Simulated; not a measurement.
All numbers below come from an electronic-structure code, DFT PBE, scalar-relativistic, plane waves, PAW. All cells share a 420 eV cutoff and Γ-centred k meshes spaced at most about 0.3 Å⁻¹ (about 0.25 or finer for metals, 2π included). Collinear spin in cells that started with moments and kept them past the coarse steps, no spin elsewhere.

All energies are static (0 K, no zero-point motion).

Compare these two cells of Al₃CrN₄, each relaxed at this level.

A. (site moments Cr 2.2 μB)

```cif
data_structure
_symmetry_space_group_name_H-M 'P-43m'
_symmetry_Int_Tables_number 215
_cell_length_a 4.4362
_cell_length_b 4.4362
_cell_length_c 4.4362
_cell_angle_alpha 90.000
_cell_angle_beta 90.000
_cell_angle_gamma 90.000
_cell_volume 87.30
loop_
_atom_site_label
_atom_site_type_symbol
_atom_site_symmetry_multiplicity
_atom_site_Wyckoff_symbol
_atom_site_fract_x
_atom_site_fract_y
_atom_site_fract_z
_atom_site_occupancy
Al1 Al 3 c 0.00000 0.50000 0.50000 1
Cr1 Cr 1 a 0.00000 0.00000 0.00000 1
N1 N 4 e 0.25430 0.25430 0.74570 1
```

B. (site moments Cr 2.3 μB)

```cif
data_structure
_symmetry_space_group_name_H-M 'I4/mmm'
_symmetry_Int_Tables_number 139
_cell_length_a 4.1101
_cell_length_b 4.1101
_cell_length_c 8.1821
_cell_angle_alpha 90.000
_cell_angle_beta 90.000
_cell_angle_gamma 90.000
_cell_volume 138.22
loop_
_atom_site_label
_atom_site_type_symbol
_atom_site_symmetry_multiplicity
_atom_site_Wyckoff_symbol
_atom_site_fract_x
_atom_site_fract_y
_atom_site_fract_z
_atom_site_occupancy
Al1 Al 4 d 0.50000 0.00000 0.25000 1
Al2 Al 2 b 0.50000 0.50000 0.00000 1
Cr1 Cr 2 a 0.00000 0.00000 0.00000 1
N1 N 4 c 0.50000 0.00000 0.00000 1
N2 N 4 e 0.50000 0.50000 0.24601 1
```

**Question.** Which would you expect to be lower, and how large is the difference?

**Answer.** B is lower, by 17 meV/atom. A has Al and Cr ordered on zinc blende sites, space group P-43m (No. 215), 10.9 Å³/atom and no gap on its mesh; B has Al and Cr ordered on rock salt sites, space group I4/mmm (No. 139), 8.6 Å³/atom and a gap of 0.11 eV. Counting N atoms around Al and Cr (those within 1.25 times the shortest such distance or 1.15 times the sum of covalent radii, 1.27 where that leaves under three), A has Al 4, Cr 4 and B has Al 6, Cr 6. The denser one is the lower, and pressure would at first widen the difference. In A, Al has 4 N at 1.91 Å; Cr has 4 N at 1.95 Å; around N lie 3 Al at 1.91 Å and 1 Cr at 1.95 Å. In B, Al on a site of symmetry -4m2 has 6 N at 2.05–2.06 Å; Cr is surrounded by 6 N at 2.06–2.08 Å; N on a site of symmetry mmm has 4 Al at 2.05–2.06 Å and 2 Cr at 2.06 Å; 2 more sites not described. Both come from invented guesses.

Kohn–Sham gaps at this level usually fall short of measured ones. The magnetic state reached may not be the lowest. Cells relaxed within their symmetry can be saddle points. Some structure types and database cells were kept out of the candidates from the start, so a known form may be missing.

The small preference for the rock salt ordering probably reflects a competition between the two cations. Aluminium nitride by itself favours tetrahedral coordination, whereas chromium nitride adopts rock salt. Formally trivalent Cr is d³: in an octahedral field the three electrons fill the majority-spin t2g shell, which maximises the ligand-field stabilisation and allows a gap. In a tetrahedral field they fill the majority-spin e level and leave t2 only partly occupied, consistent with the missing gap in A. The similar Cr moments suggest that the difference lies in orbital filling rather than in a change of spin state.

The metal–nitrogen bonds are longer in B although the cell is denser, as expected when each bond is weakened but their number rises from four to six. With three Al for every Cr, a margin of only 17 meV/atom suggests that the Cr preference narrowly outweighs that of Al. The comparison doesn't settle whether octahedral coordination wins overall, since a wurtzite-derived ordering, the natural tetrahedral competitor for an Al-rich nitride, is not among the two cells.

Of two of the runs behind this (PBE cell relaxation; inputs of 8 atoms), the shorter needed 84 s of wall time and the longer 2.4 min, on one thread of Intel Xeon Platinum 8259CL (Skylake/Cascade Lake). Launch command: `dft run input.yaml --threads 1 --pin off --max-ram 2560MiB --backend cpu --events-out ev --progress --plain --runs-dir out`. The hosts were shared, so the times are rough. The program was a development build.
